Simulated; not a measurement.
B2AsN, ordered on the zincblende lattice (P-4m2) with 4 atoms a cell: a relaxation of cell and atoms in a PAW code (r2SCAN). The starting cell comes from a relaxation with PBE.

```yaml
crystal:
  lattice:
    - [2.995803999, 0.0, 0.0]
    - [0.0, 2.995803999, 0.0]
    - [0.0, 0.0, 4.2985731852]
  atoms:
    - { symbol: "N", position: [0.0, 0.0, 0.0] }
    - { symbol: B, position: [0.0, 0.5, 0.8031805781] }
    - { symbol: As, position: [0.5, 0.5, 0.5] }
    - { symbol: B, position: [0.5, 0.0, 0.1968194219] }
kpoints:
  mp_grid: { grid: [8, 8, 6] }
hamiltonian:
  xc: r2scan
scf:
  occupations: { method: fermi_dirac, width: 0.02 }
relax:
  f_tol: 0.005
  cell: {}
```

The trajectory has 4 recorded frames, each with fractional positions and then forces in eV/Å along x, y and z. The last, and any step after a large change of cell, is solved on a basis re-selected at its cell; pressure is positive in compression.

Step 1: energy 0.0 meV/atom from step 1, largest force component 0.278 eV/Å, pressure -2.57 GPa; a = 2.996 Å, b = 2.996 Å, c = 4.299 Å, α = 90.00°, β = 90.00°, γ = 90.00°
```
N  0.0000 0.0000 0.0000     0.000   0.000   0.000
B  0.0000 0.5000 0.8032     0.000   0.000  -0.278
As 0.5000 0.5000 0.5000     0.000   0.000   0.000
B  0.5000 0.0000 0.1968     0.000   0.000   0.278
```

**Question.** Estimate where the relaxation ends.

**Answer.**
Step 2: energy -1.3 meV/atom from step 1, largest force component 0.075 eV/Å, pressure -0.74 GPa; a = 2.991 Å, b = 2.991 Å, c = 4.281 Å, α = 90.00°, β = 90.00°, γ = 90.00°
```
N  0.0000 0.0000 0.0000     0.000   0.000   0.000
B  0.0000 0.5000 0.8019     0.000   0.000  -0.075
As 0.5000 0.5000 0.5000     0.000   0.000   0.000
B  0.5000 0.0000 0.1981     0.000   0.000   0.075
```

Step 3: energy -1.4 meV/atom from step 1, largest force component 0.004 eV/Å, pressure +0.01 GPa; a = 2.989 Å, b = 2.989 Å, c = 4.274 Å, α = 90.00°, β = 90.00°, γ = 90.00°
```
N  0.0000 0.0000 0.0000     0.000   0.000   0.000
B  0.0000 0.5000 0.8014     0.000   0.000   0.004
As 0.5000 0.5000 0.5000     0.000   0.000   0.000
B  0.5000 0.0000 0.1986     0.000   0.000  -0.004
```

Step 4: energy -1.4 meV/atom from step 1, largest force component 0.004 eV/Å, pressure 0.00 GPa; a = 2.989 Å, b = 2.989 Å, c = 4.274 Å, α = 90.00°, β = 90.00°, γ = 90.00°
```
N  0.0000 0.0000 0.0000     0.000   0.000   0.000
B  0.0000 0.5000 0.8014     0.000   0.000   0.004
As 0.5000 0.5000 0.5000     0.000   0.000   0.000
B  0.5000 0.0000 0.1986     0.000   0.000  -0.004
```

In 3 steps the volume changed by -1.0 %; between the first SCF and the last, each on a basis chosen for its cell, the energy fell by 1.4 meV an atom. Final cell: space group P-4m2 (No. 115), tetragonal; a = 2.989 Å, c = 4.274 Å in the conventional setting, 9.54 Å³ an atom. N is surrounded by 4 B at 1.72 Å; B is surrounded by 2 N at 1.72 Å and 2 As at 1.97 Å; As is surrounded by 4 B at 1.97 Å.

Command: `dft run input.yaml --threads 2 --pin off --max-ram 2211MiB --backend cpu --events-out ev --progress --plain --runs-dir out`.

The cell comes from a prototype generator: it can be a known phase or a hypothetical one. Spin polarisation is off.

Wall times with 4 atoms in the input: PBE band structure, 2.8 s; r2SCAN relaxation, 12 s; PBE relaxation, 14 s. They ran on 2 threads (processor not recorded). This isn't a like-for-like benchmark. The program was a development build.
